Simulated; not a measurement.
Method: DFT PBE, scalar-relativistic, plane waves, PAW. Settings: cutoff 420 eV, Γ-centred meshes spaced at most about 0.3 Å⁻¹, and about 0.25 Å⁻¹ or finer for metals (2π included), Gaussian smearing. No spin polarisation.

Temperature and zero-point effects are left out.

Compare these two cells of Zn₃F, each relaxed at this level.

1.

```cif
data_structure
_symmetry_space_group_name_H-M 'P6_3/mmc'
_symmetry_Int_Tables_number 194
_cell_length_a 7.3961
_cell_length_b 7.3961
_cell_length_c 2.6879
_cell_angle_alpha 90.000
_cell_angle_beta 90.000
_cell_angle_gamma 120.000
_cell_volume 127.34
loop_
_atom_site_label
_atom_site_type_symbol
_atom_site_symmetry_multiplicity
_atom_site_Wyckoff_symbol
_atom_site_fract_x
_atom_site_fract_y
_atom_site_fract_z
_atom_site_occupancy
Zn1 Zn 6 h 0.35013 0.17506 0.25000 1
F1 F 2 c 0.33333 0.66667 0.25000 1
```

2.

```cif
data_structure
_symmetry_space_group_name_H-M 'P-6m2'
_symmetry_Int_Tables_number 187
_cell_length_a 2.7734
_cell_length_b 2.7734
_cell_length_c 8.3689
_cell_angle_alpha 90.000
_cell_angle_beta 90.000
_cell_angle_gamma 120.000
_cell_volume 55.75
loop_
_atom_site_label
_atom_site_type_symbol
_atom_site_symmetry_multiplicity
_atom_site_Wyckoff_symbol
_atom_site_fract_x
_atom_site_fract_y
_atom_site_fract_z
_atom_site_occupancy
Zn1 Zn 1 a 0.00000 0.00000 0.00000 1
Zn2 Zn 2 i 0.66667 0.33333 0.71444 1
F1 F 1 b 0.00000 0.00000 0.50000 1
```

Question: Which would you expect to be lower, and how large is the difference?

Answer: They are level within the accuracy (5 meV/atom apart, with cell 1 the lower in these runs). Cell 1 has space group P6_3/mmc (No. 194), 15.9 Å³/atom and no gap on its mesh; cell 2 has space group P-6m2 (No. 187), 13.9 Å³/atom and no gap. Counting Zn atoms around F (those within 1.25 times the shortest such distance or 1.15 times the sum of covalent radii; the shortest distance is added where it is long for a bond), cell 1 and cell 2 both have F 6 from 2.4 Å. Both come from invented guesses.

For metals, differences of a few meV/atom aren't resolved. In P-6m2 an odd number of electrons in the primitive cell allows no gap without spin; a larger cell or a magnetic state could open one. Cells relaxed within their symmetry can be saddle points.
